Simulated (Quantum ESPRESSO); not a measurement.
The system is AlCl.

```
CELL_PARAMETERS angstrom
0.00000 2.84863 2.84863
2.84863 0.00000 2.84863
2.84863 2.84863 0.00000
ATOMIC_POSITIONS crystal
Al 0.50000 0.50000 0.50000
Cl 0.00000 0.00000 0.00000
```

The cell was built by a generator and needn't be a form met in nature.

Base run:

| Quantity | Value |
| --- | --- |
| Program | Quantum ESPRESSO 7.5 |
| Functional | LDA |
| Potentials or basis | SG15 PBE 1.2 |
| Cutoff | 1020 eV |
| Density cutoff | 4082 eV |
| k mesh | 8 × 8 × 8 |
| Occupations | fermi-dirac, width 0.05 eV |
| Spin | no spin polarisation |

Its results: pressure 2.4 GPa.

**Question.** The run is repeated on the same cell with these changes: functional from LDA to RPBE. What comes out?

**Answer.** Pressure 7.7 GPa.

RPBE binds less tightly than LDA, so the same cell stands under more pressure.

Caveats: the potentials were made for another functional, which shifts forces and pressure; this potential file gives levels or pressures that part from those of other sets.

Wall-clock times with 2 atoms in the input: LDA band structure, 53 s; RPBE band structure, 56 s. They ran on one thread of Arm Neoverse V2. The times give a sense of scale, and aren't a controlled comparison. The hosts were shared, so the times are rough.
